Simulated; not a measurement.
# BiSCl in 2 structures

2 cells of BiSCl were relaxed with r2SCAN in a PAW code. Computed values alone, no measurements; non-magnetic cells, some hypothetical.

Janus 1T monolayer:
```
CELL_PARAMETERS angstrom
4.03776 0.00000 0.00000
-2.01888 3.49680 0.00000
0.00000 0.00000 29.82202
ATOMIC_POSITIONS crystal
Bi 0.00000 0.00000 0.30562
S 0.33333 0.66667 0.35303
Cl 0.66667 0.33333 0.24672
```
Two periodic directions, a and b.

Janus 2H monolayer:
```
CELL_PARAMETERS angstrom
3.91620 0.00000 0.00000
-1.95810 3.39153 0.00000
0.00000 0.00000 30.27080
ATOMIC_POSITIONS crystal
Bi 0.33333 0.66667 0.30147
S 0.66667 0.33333 0.35214
Cl 0.66667 0.33333 0.23834
```
The sheet repeats along a and b alone.

Energies are counted from the lowest cell, each relaxed with the functional named (k spacing about 0.3 1/Å); gaps are on the r2SCAN cells (d direct, i indirect).
```json
{"structure": "Janus 1T monolayer", "a (Å)": "4.038", "thickness (Å)": "3.17", "E, r2SCAN (meV/atom)": "0", "E, PBEsol (meV/atom)": "0", "E, LDA (meV/atom)": "0", "E, PBE (meV/atom)": "0", "gap, PBE (eV)": "1.82 i (K–Γ (0.70) → Γ)", "gap, r2SCAN (eV)": "2.14 i ((-0.109, 0.214, 0) → Γ)", "gap, HSE06 (eV)": "2.54 i ((-0.109, 0.214, 0) → Γ)", "gap, PBE0 (eV)": "3.21 i ((-0.109, 0.214, 0) → Γ)"}
{"structure": "Janus 2H monolayer", "a (Å)": "3.916", "thickness (Å)": "3.44", "E, r2SCAN (meV/atom)": "128", "E, PBEsol (meV/atom)": "116", "E, LDA (meV/atom)": "115", "E, PBE (meV/atom)": "121", "gap, PBE (eV)": "2.29 i (K–Γ (0.60) → M)", "gap, r2SCAN (eV)": "2.54 i (K–Γ (0.62) → M)", "gap, HSE06 (eV)": "2.96 i (K–Γ (0.62) → M)", "gap, PBE0 (eV)": "3.64 i (K–Γ (0.62) → M)"}
```

Among these cells the lowest with r2SCAN is Janus 1T monolayer, 128 meV an atom below the next, Janus 2H monolayer. Other structures, not computed here, could lie lower. PBEsol, LDA, PBE agree on the lowest cell.

Against Janus 1T monolayer (HSE06 gap 2.54 eV): Janus 2H monolayer +0.42 eV at -5.9 % area.

Spin-orbit coupling is left out; in compounds of Pb, Bi, Tl or Hg it can lower a gap by up to about 1 eV, split its edges or invert the bands.

Where an edge lies off the special points, it is a point of the mesh or the k point where a search put PBE's edge or least direct gap, reused for the other functionals, whose own edges may lie a little apart; PBE's own value is read along its path and can be a few hundredths of an eV high.

Coordinates of k points refer to the reciprocal vectors of the primitive cell of the runs.

The meshes of the hybrids are coarse, so their gaps aren't converged to the digits shown.

For some runs the program warns that the potential is rough where the density is thin, which bears on empty states near the vacuum.

Time and hardware: 16 timed runs behind this (inputs of 3 atoms) took 7.8 s to 8.5 min of wall time each (median 29 s), on 4 threads of Arm Neoverse V1 or Intel Xeon at 2.5 GHz (Skylake/Cascade Lake). Of these: PBE band structure (2 runs), 7.8 to 16 s each; LDA relaxation (2 runs), 8.8 to 24 s each; r2SCAN single point (2 runs), 16 to 33 s each; r2SCAN relaxation (2 runs), 26 to 65 s each; HSE06 single point (2 runs), 3 to 8 min each; PBE0 single point (2 runs), 2.9 to 8.5 min each. Launch command: `dft run input.yaml --threads 4 --pin off --max-ram 5529MiB --backend cpu --events-out ev --progress --plain --runs-dir out`. This isn't a like-for-like benchmark. The hosts were shared with other jobs. The program was a development build.
